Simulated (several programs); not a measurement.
## What each method gives for TlBiSe2 (ordering on rocksalt)

TlBiSe2 as one 4-atom ordering (R-3m) on the rocksalt lattice, relaxed with r2SCAN in the unnamed code, was computed with several methods. The symmetry is R-3m (No. 166, trigonal); conventional cell a = 4.278 Å, c = 22.816 Å, 30.14 Å³ an atom. Tl is surrounded by 6 Se at 3.28 Å; Bi is surrounded by 6 Se at 2.97 Å; Se is surrounded by 3 Bi at 2.97 Å and 3 Tl at 3.28 Å. The calculation is spin-unpolarised, and the structure need not be a phase that has been made.

```
CELL_PARAMETERS angstrom
2.13916 1.23504 7.60532
-2.13916 1.23504 7.60532
0.00000 -2.47008 7.60532
ATOMIC_POSITIONS crystal
Tl 0.00000 0.00000 0.00000
Bi 0.50000 0.50000 0.50000
Se 0.23884 0.23884 0.23884
Se 0.76116 0.76116 0.76116
```

Gaps and times are for a single point on this cell; volume and bulk modulus come from each method's own relaxation or energy curve at fixed shape, which is too stiff where a cell has free coordinates or axes. Times are rough, from shared hosts (Arm Neoverse V1; Arm Neoverse V2). A double dagger marks a value from a curve with shape and coordinates held. A star marks a curve whose lowest point is an end point. PM6 (MOPAC), PM7 (MOPAC), GFN1-xTB (tblite), GFN2-xTB (tblite) treat a cluster of cells at its zone centre, which samples few k points: where these miss a band edge, the gap comes out too large for that reason alone. Gaps from k meshes are read at a limited set of points (mesh, symmetry points, PBE's band edges), so each method's own least gap may be somewhat smaller. xTB and the PM methods were fitted mostly to molecules, and can miss a solid's gap by electronvolts. Minimal bases can be far off for gaps. Times of the plane-wave ladder aren't listed, since it ran on unlike processors and cards. Curves at held shape can't give the bulk modulus of a layered or molecular crystal, so none is listed. GLLB-SC's gap includes the derivative discontinuity. d marks a direct gap, i an indirect one (no mark: not told apart), a dash a value that wasn't computed or didn't pass its checks.

| method | kind | gap (eV) | own volume (Å³/atom) | bulk modulus (GPa) | atoms computed | processor time |
| --- | --- | --- | --- | --- | --- | --- |
| PBEsol | semilocal | – | 28.71 | – | 4 | – |
| light PBE (260 eV and a coarse mesh) | light plane-wave | 0.24 d | – | – | 4 | 2.5 s |
| GFN1-xTB (tblite) | tight binding | 0.22 | – | – | cluster | – |
| PM6 (MOPAC) | semi-empirical | 3.11 | – | – | cluster | – |
| GFN2-xTB (tblite) | tight binding | 1.51 | – | – | cluster | – |
| PBE/single zeta (GPAW) | small basis | 0.06 d | – | – | 4 | – |
| PM7 (MOPAC) | semi-empirical | 2.59 | – | – | cluster | – |
| PBE | semilocal | 0.21 d | 30.82 | – | 4 | – |
| PBE/SZV (CP2K) | small basis | 0.01 | 33.03*‡ | – | 4 | – |
| LDA | semilocal | 0.11 d | 27.70 | – | 4 | – |
| PBE/DZVP (CP2K) | small basis | 0.18 d | 31.06‡ | – | 4 | – |
| r2SCAN | semilocal | 0.45 d | 30.14 | – | 4 | – |
| GLLB-SC (GPAW) | model potential | 0.80 | – | – | 4 | – |
| PBE+SOC | semilocal | 0.23 d | – | – | 4 | – |
| LC-ωPBE | hybrid | 4.19 d | – | – | 4 | – |
| HSE06 | hybrid | 0.58 d | 30.00 | – | 4 | – |
| PBE0 | hybrid | 1.09 d | – | – | 4 | – |
| r2SCAN0 | hybrid | 1.28 d | – | – | 4 | – |
| DDH-PBE0 | hybrid | 0.38 d | – | – | 4 | – |
| HSE06+SOC | hybrid | 0.05 d | – | – | 4 | – |

Against HSE06 (0.58 eV) and with closed or daggered gaps left aside, the nearest gap at the points sampled is that of r2SCAN (-0.13 eV) and the farthest that of LC-ωPBE (+3.61 eV). HSE06 is only a yardstick of convenience, and nearness to it can be luck.

Volumes against r2SCAN's: PBEsol -4.8 %, PBE +2.3 %, LDA -8.1 %, HSE06 -0.5 %.

Only the rows marked +SOC include spin-orbit coupling.
